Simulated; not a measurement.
# Forms of Ir3Ru2: one energy to predict

Method: DFT PBE, scalar-relativistic, plane waves, PAW. All cells share a 420 eV cutoff and Γ-centred k meshes spaced at most about 0.3 Å⁻¹ (about 0.25 or finer for metals, 2π included). No spin polarisation.

Temperature and zero-point effects are left out. Rows are sorted by volume; energies count from the lowest form computed. Coordination counts all near atoms (those within 1.25 times the shortest distance at each site).

| row | form | source | atoms | coordination | V (Å³/atom) | gap on mesh (eV) | ΔE (meV/atom) |
| --- | --- | --- | --- | --- | --- | --- | --- |
| 1 | R-3m | invented | 5 | Ru 12, Ir 12 | 14.2 | 0 | 1 |
| 2 | P-6m2 | invented | 10 | Ru 12, Ir 12 | 14.2 | 0 | 4 |
| 3 | P-6m2 | invented | 10 | Ru 12, Ir 12 | 14.2 | 0 | 0 |
| 4 | P-3m1 | invented | 10 | Ru 12, Ir 12 | 14.2 | 0 | ? |
| 5 | P-6m2 | invented | 10 | Ru 12, Ir 12 | 14.2 | 0 | 22 |

The cell of row 4:

```yaml
crystal:
  lattice:
    - [2.73932, 0.00000, 0.00000]
    - [-1.36966, 2.37232, 0.00000]
    - [0.00000, 0.00000, 21.89899]
  atoms:
    - { symbol: Ru, position: [0.33333, 0.66667, 0.15144] }
    - { symbol: Ru, position: [0.33333, 0.66667, 0.75296] }
    - { symbol: Ru, position: [0.66667, 0.33333, 0.24704] }
    - { symbol: Ru, position: [0.66667, 0.33333, 0.84856] }
    - { symbol: Ir, position: [0.33333, 0.66667, 0.94805] }
    - { symbol: Ir, position: [0.33333, 0.66667, 0.34619] }
    - { symbol: Ir, position: [0.33333, 0.66667, 0.55101] }
    - { symbol: Ir, position: [0.66667, 0.33333, 0.05195] }
    - { symbol: Ir, position: [0.66667, 0.33333, 0.44899] }
    - { symbol: Ir, position: [0.66667, 0.33333, 0.65381] }
```

**Question.** Estimate the missing energy, and say where the row ranks.

**Answer.** 16 meV/atom, which puts it above row 2 and below row 5. Counting all near atoms, row 4 and the lowest form (row 3) both have Ru 12, Ir 12. Shaken at random and relaxed again, this cell came back.

An observed structure of this formula, if there is one, may be missing.

The k mesh leaves some 4 meV/atom of noise in the energy of each metallic cell. Spin–orbit coupling, which can matter for Ir, is left out. Cells without such a test can be saddle points. Some types were kept out of the candidates beforehand, so the set may lack a known form.
